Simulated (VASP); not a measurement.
Crystal: CaHg.

```
Ca Hg
1.0
     0.00000    3.16600    3.16600
     3.16600    0.00000    3.16600
     3.16600    3.16600    0.00000
Ca Hg
1 1
Direct
  0.50000 0.50000 0.50000
  0.00000 0.00000 0.00000
```

The cell was built by a generator and needn't be a form met in nature.

| Item | Value |
| --- | --- |
| Program | VASP 6.6.1 |
| Task | relaxation of cell and atoms |
| Functional | PBEsol |
| Potentials or basis | VASP PAW PBE potentials, release 64 (Ca_sv, Hg) |
| Cutoff | 600 eV |
| k mesh | 7 × 7 × 7 |
| Occupations | methfessel-paxton, width 0.1 eV |
| Spin | no spin polarisation |

At the start: pressure -1.7 GPa; volume 31.73 Å³/atom.

Question: How do energy, volume and symmetry change on relaxing?

Answer: Over 3 steps the energy falls by 10.1 meV/atom and the volume is 29.95 Å³/atom (-5.6 %); space group Fm-3m (No. 225, to 0.05 Å).

Step by step:
```
step  energy change (eV)  largest force (eV/Å)  pressure (GPa)  volume (Å³)
   1              0.0000                0.0000           -1.72        63.47
   2             -0.0198                0.0000           -0.27        60.38
   3             -0.0202                0.0000           -0.01        59.89
```

Final structure:
```xyz
2
Lattice="0.0000 3.1054 3.1054 3.1054 0.0000 3.1054 3.1054 3.1054 0.0000" Properties=species:S:1:pos:R:3 pbc="T T T"
Ca    3.1054    3.1054    3.1054
Hg    0.0000    0.0000    0.0000
```

Caveat: the PAW data sets were made with another functional, which shifts forces and pressure a little.

The PBEsol cell relaxation behind this (2 atoms in its input) took 35 s of wall time on one MPI rank of Intel Xeon Platinum 8559C (Emerald Rapids). The command was `mpirun -np 1 vasp_std > vasp.out`. The host was shared with other jobs, which can slow a run.
